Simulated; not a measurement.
A crystal relaxed with r2SCAN has space group P3m1 (No. 156) and a = 4.090 Å, c = 10.788 Å.

```tsv
atom	site	x	y	z
Y	1b	0.3333	0.6667	0.9943
Xx	1b	0.3333	0.6667	0.4686
Y	1c	0.6667	0.3333	0.2195
Xx	1c	0.6667	0.3333	0.7432
N	1b	0.3333	0.6667	0.2024
N	1b	0.3333	0.6667	0.7109
N	1c	0.6667	0.3333	0.4327
N	1c	0.6667	0.3333	0.9784
```

With r2SCAN the valence top lies at K and the conduction bottom at Γ, 1.74 eV higher; the smallest vertical gap, at K, is 1.75 eV. Least and direct gap differ so little that the kind isn't settled. The lowest empty level at K lies only 11 meV higher, so the place of the conduction bottom isn't settled. The HSE06 gap is indirect, 2.40 eV (K to Γ), below the direct gap of 2.42 eV at K. Least and direct gap differ so little that the kind isn't settled. The lowest empty level at K lies only 12 meV higher, so the place of the conduction bottom isn't settled. PBE gives an indirect gap of 1.41 eV, from K to Γ; the least direct gap is 1.50 eV at K. Meshes: r2SCAN 12×12×4, HSE06 6×6×2, PBE 12×12×4. r2SCAN's ε∞ is 6.5 along x and y, 6.4 along z.

Question: Which element is Xx?
A. La
B. Lu
C. Sc

Answer: A. Xx is La: LaYN2, ordered on the wurtzite lattice (P3m1) with 8 atoms a cell. Y is surrounded by 4 N at 2.25–2.37 Å; La is surrounded by 4 N at 2.39–2.61 Å; Y is surrounded by 5 N at 2.30–2.60 Å; La is surrounded by 4 N at 2.39–2.54 Å; N is surrounded by 4 Y at 2.25–2.37 Å; N is surrounded by 4 La at 2.39–2.61 Å; N is surrounded by 1 Y at 2.30 Å and 3 La at 2.39 Å; N is surrounded by 4 Y at 2.37–2.60 Å and 1 La at 2.54 Å.

(Calculated; spin-unpolarised; the phase may be known or hypothetical.)

Spin-orbit coupling is left out.

The meshes of the hybrids are coarse, so their gaps aren't converged to the digits shown.

Run times: 7 timed runs behind this (inputs of 8 atoms) took 23 s to 3.8 min of wall time each (median 51 s), on 4 threads of Arm Neoverse V1. For example: PBE band structure, 23 s; r2SCAN single point, 30 s; PBE relaxation, 47 s; r2SCAN relaxation, 51 s; HSE06 single point, 2.9 min. Launch command: `dft run input.yaml --threads 4 --pin off --max-ram 6451MiB --backend cpu --events-out ev --progress --plain --runs-dir out`. Each time covers all that its run computed. The hosts were shared with other jobs. The program was a development build.
